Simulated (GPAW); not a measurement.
Crystal: RhO2.

```
CELL_PARAMETERS angstrom
0.00000 2.39676 2.39676
2.39676 0.00000 2.39676
2.39676 2.39676 0.00000
ATOMIC_POSITIONS crystal
Rh 0.00000 0.00000 0.00000
O 0.25000 0.25000 0.25000
O 0.75000 0.75000 0.75000
```

The cell comes from a database or a generator and needn't be the stable form of this composition.

| Quantity | Value |
| --- | --- |
| Program | GPAW 26.7.0 |
| Task | relaxation of cell and atoms |
| Functional | PBEsol |
| Potentials or basis | PAW data sets generated in the run's folder for this functional |
| Cutoff | 800 eV |
| Basis | pw |
| k mesh | 10 × 10 × 10 |
| Occupations | fermi-dirac, width 0.05 eV |
| Spin | no spin polarisation |

At the start: pressure 14.2 GPa; volume 9.18 Å³/atom.

Q: Where does the relaxation end?

A: Over 4 steps the energy falls by 18.7 meV/atom and the volume is 9.61 Å³/atom (+4.7 %); space group Fm-3m (No. 225, to 0.05 Å).

The path:
```
step  energy change (eV)  largest force (eV/Å)  pressure (GPa)  volume (Å³)
   1              0.0000                0.0000           14.23        27.54
   2             -0.0251                0.0000           10.31        27.86
   3             -0.0560                0.0000            0.55        28.76
   4             -0.0562                0.0000            0.03        28.82
```

Final structure:
```xyz
3
Lattice="0.0000 2.4334 2.4334 2.4334 0.0000 2.4334 2.4334 2.4334 0.0000" Properties=species:S:1:pos:R:3 pbc="T T T"
Rh    0.0000    0.0000    0.0000
O     1.2167    1.2167    1.2167
O     3.6500    3.6500    3.6500
```

Caveat: the real-space grid changes only in steps as the cell moves; an odd number of electrons without spin polarisation forces a metal; a magnetic or distorted state may lie lower.

The PBEsol cell relaxation behind this (3 atoms in its input) took 2.1 min of wall time on one thread of Arm Neoverse V2. The host was shared with other jobs, which can slow a run.
